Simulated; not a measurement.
# CaPbF₆, a known structure type with other elements, at an estimated volume

```yaml
crystal:
  lattice:
    - [-0.06845, 4.23689, 4.17606]
    - [4.27799, -0.12509, 4.23270]
    - [4.18331, 4.19885, -0.03041]
  atoms:
    - { symbol: F, position: [0.75174, 0.22722, 0.24574] }
    - { symbol: F, position: [0.25698, 0.76630, 0.23573] }
    - { symbol: F, position: [0.25686, 0.76048, 0.74299] }
    - { symbol: F, position: [0.76070, 0.24262, 0.77669] }
    - { symbol: F, position: [0.28386, 0.25740, 0.74134] }
    - { symbol: F, position: [0.75192, 0.76903, 0.25186] }
    - { symbol: Ca, position: [0.51230, 0.49386, 0.50403] }
    - { symbol: Pb, position: [0.00397, 0.02805, 0.98053] }
```

Single point with r2SCAN, no spin polarisation. Cutoff 500 eV, PAW datasets, 4×4×4 (shifted by 0, 0, 0.5 steps) k mesh, fermi-dirac filling (width 0.0287 eV).

(1) Which atom feels the largest force, and which way?

(2) Which orbitals make up the band edges?

(3) What is the band gap?

(4) Describe some of the short contacts.

(5) What does the stress say?

Origin: a known structure type with other elements, at an estimated volume, so it need not be a known compound. Caveats: the exchange-correlation potential is rough where the density is thin; an odd or shifted mesh can miss the band edges, so this level's true gap may be smaller; no spin-orbit coupling, which can shift this gap by tenths of an eV; atoms or cell far from equilibrium.

Answers

(1) The largest is on Pb8: 5.06 eV/Å, components (-2.24, 4.50, -0.62). It makes 154° with the line to a nearest neighbour, F4 at 1.92 Å, pointing away from it.

(2) Within 0.7 eV of the edges, the states project mainly on F p (99 %) below the gap and on Pb s (50 %) and F p (41 %) above it.

(3) The gap on the k mesh is 3.85 eV; the mesh may miss the band edges, so the true gap of this level can be smaller.

(4) F–Pb at 1.92 Å: least valence density 0.93 e/Å³ and ELF 0.22 there. F–Ca at 1.96 Å: least valence density 0.59 e/Å³ and ELF 0.11 there. These are pseudo-fields; inside the PAW spheres they differ from the all-electron ones.

(5) The pressure is 3.0 GPa (compression positive), so with the atoms held at these fractions the cell would first expand; the forces are large, so a full relaxation may end otherwise. The principal stresses 1.8, 3.1, 4.2 GPa differ, so its shape would change too.

Cost: the run behind this (8 atoms in its input) needed 67 s of wall time on one thread of Arm Neoverse V1, with a peak memory of 0.78 GiB. Command: `dft run input.yaml --threads 1 --pin off --max-ram 2560MiB --backend cpu --events-out ev --progress --plain --runs-dir out`. The host was shared, so the time is rough. The program was a development build.
